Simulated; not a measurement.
Computed with DFT PBE, scalar-relativistic, plane waves, PAW. All cells share a 420 eV cutoff and Γ-centred k meshes spaced at most about 0.3 Å⁻¹ (about 0.25 or finer for metals, 2π included). No spin polarisation.

These are static total energies at zero pressure.

Two relaxed structures of Li₂H₃:

1.

```xyz
5
Lattice="3.2705 0.0000 0.0000 -1.6353 2.8324 0.0000 0.0000 0.0000 3.9483" Properties=species:S:1:pos:R:3 pbc="T T T"
Li    0.0000    1.8882    0.8974
Li    1.6353    0.9441    3.0508
H     0.0000    0.0000    0.0000
H     0.0000    1.8882    2.8863
H     1.6353    0.9441    1.0620
```

2.

```xyz
5
Lattice="3.2884 0.0000 0.0000 0.0000 3.9403 0.0000 -1.5010 0.0000 3.0695" Properties=species:S:1:pos:R:3 pbc="T T T"
Li   -0.4145    0.0000    2.7332
Li    2.7436    1.9702    0.7890
H     2.3940    0.0000    0.9712
H    -0.4045    1.9702    2.7547
H     1.4788    0.0000    1.4620
```

Problem. Which form is favoured at zero pressure, and by what margin per atom?

Solution. Cell 2 is lower, by 49 meV/atom. Cell 1 has space group P-3m1 (No. 164), 7.3 Å³/atom and no gap on its mesh; cell 2 has space group Pm (No. 6), 8.0 Å³/atom and no gap. Counting H atoms around Li (those within 1.25 times the shortest such distance or 1.15 times the sum of covalent radii; a plus sign parts nearer from farther groups; a slash parts the counts of unlike sites), cell 1 has Li 8 and cell 2 has Li 5+2/6+1. The lower one is the more open, so pressure narrows the difference. Both come from invented guesses.

With hydrogen, zero-point motion can shift such differences by 10 meV/atom or more. Cells relaxed within their symmetry can be saddle points.
